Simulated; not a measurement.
Theory: DFT PBE, scalar-relativistic, plane waves, PAW. All cells share a 420 eV cutoff and Γ-centred k meshes spaced about 0.3 Å⁻¹ or finer (0.25 for metals, 2π included). No spin polarisation.

These are static total energies at zero pressure.

Two relaxed structures of ZnGa4O2:

A.

Space group P-4m2 (No. 115). a = 3.608 Å, b = 3.608 Å, c = 8.775 Å, α = 90.00°, β = 90.00°, γ = 90.00°
| atom | site | symmetry | x | y | z |
| --- | --- | --- | --- | --- | --- |
| Zn | 1d | -4m2 | 0.0000 | 0.0000 | 0.5000 |
| Ga | 2g | 2mm. | 0.5000 | 0.0000 | 0.8941 |
| Ga | 2f | 2mm. | 0.5000 | 0.5000 | 0.6515 |
| O | 1a | -4m2 | 0.0000 | 0.0000 | 0.0000 |
| O | 1b | -4m2 | 0.5000 | 0.5000 | 0.0000 |

B.

Space group P-3m1 (No. 164). a = 3.005 Å, b = 3.005 Å, c = 15.632 Å, α = 90.00°, β = 90.00°, γ = 120.00°
```
atom  site  symmetry       x       y       z
  Zn    1b      -3m. 0.0000  0.0000  0.5000
  Ga    2d       3m. 0.3333  0.6667  0.3552
  Ga    2d       3m. 0.6667  0.3333  0.9198
   O    2c       3m. 0.0000  0.0000  0.3009
```

Question: Which would you expect to be lower, and how large is the difference?

Answer: A is lower, by 17 meV/atom. A has space group P-4m2 (No. 115), 16.3 Å³/atom and no gap on its mesh; B has space group P-3m1 (No. 164), 17.5 Å³/atom and no gap. Counting Ga or Zn atoms around O (for each partner element, those within 1.25 times its shortest distance or 1.15 times the sum of covalent radii, where it is the nearest in units of that sum or under 1.3), A has O 4 and B has O 3. In A, around Zn lie 8 Ga at 2.88 Å; around Ga on its first site lie 4 O at 2.03 Å, 2 Ga at 2.79 Å and 4 Ga at 3.16 Å; around O on its first site lie 4 Ga at 2.03 Å and 4 O at 2.55 Å; 2 more sites not described. In B, Zn is surrounded by 6 Ga at 2.85 Å, 6 Zn at 3.01 Å and 2 O at 3.11 Å; around Ga on its first site lie 3 O at 1.93 Å, 3 Zn at 2.85 Å and 6 Ga at 3.01 Å; O is surrounded by 3 Ga at 1.93 Å, 6 O at 3.01 Å and 1 Zn at 3.11 Å; 1 more site not described. Both come from trial cells of a structure search, whose lowest cell (I-42m, 16.9 Å³/atom) lies 88 meV/atom below the lower of the two.

The k mesh leaves some 4 meV/atom of noise in the energy of each metallic cell. Trial moments fell under 0.15 μB along the way in P-4m2 and P-3m1; another start might hold them. Cells relaxed within their symmetry can be saddle points. Some candidate types were left out of the draw beforehand, so a known form may be missing.

Wall time of the runs with 7 atoms in the input, where recorded: PBE single point (4 runs), 46 to 84 s each; PBE cell relaxation (3 runs), 4.1 to 8.3 min each. They ran on one thread of Intel Xeon at 2.5 GHz (Skylake/Cascade Lake). Launch command: `dft run input.yaml --threads 1 --pin off --max-ram 2560MiB --backend cpu --events-out ev --progress --plain --runs-dir out`. The times give a sense of scale, and aren't a controlled comparison. The hosts were shared, and the program was a development build.
